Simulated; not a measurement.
This input for CdI2-type ZrSe2 was spoiled on purpose:

```yaml
crystal:
  lattice:
    - [3.808780408932, 2.886761101796e-11, 0.0]
    - [-1.904390204491, 3.298500591558, 0.0]
    - [0.0, 0.0, 6.3970812102]
  atoms:
    - { symbol: Zr, position: [0.0, 0.0, 0.0], spin: 2.0 }
    - { symbol: Se, position: [0.3333333333333, 0.6666666666667, 0.2442372424] }
    - { symbol: Se, position: [0.6666666666667, 0.3333333333333, 0.7557627576] }
basis:
  ecutwfc: 500
  ecutrho_ratio: 4
kpoints:
  mp_grid: { grid: [10, 10, 6] }
hamiltonian:
  xc: r2scan
scf:
  occupations: { method: gaussian, width: 0.05 }
  max_iter: 50
output:
  forces: true
  stress: true
```

Launched as:
```sh
dft run input.yaml --threads 4 --pin off --max-ram 7168MiB --backend cpu --events-out ev --progress --plain --runs-dir out
```

**Question.** What is wrong with it?

**Answer.** A moment without spin polarisation. Against the sound input: crystal.atoms[0].spin: 2.0 (the cap on iterations is only a precaution).

What the program printed:

```
Error: inconsistent input (magnetization.spin_polarized): false but per-atom `spin:`, `per_species`, `initial_magnetization`, `magnetic_field`, or `spin_locking` is set
```

The input was refused before any iteration. Run time: 0.02 s on 4 threads of AMD EPYC 9R45 96-Core Processor (Zen 5) (shared host), peak memory 0.041 GiB. The run before the change (r²SCAN, 500 eV, 10×10×6 mesh) gave:

| run | P (GPa) | gap on the mesh (eV) | cell moment (μB) | largest force component (eV/Å) |
| --- | --- | --- | --- | --- |
| sound | 0.0 | 0.76 | – | 0.004 |

The compound is reported in the structure type of the start.

Of that run: Kohn–Sham gaps of semilocal functionals lie under measured ones, often by a third or more. The structure is built of weakly bound layers, and this functional has no dispersion term, so their spacing and all that hangs on it (volume, the soft elastic constants, low modes, dielectric constants) are poorly given.
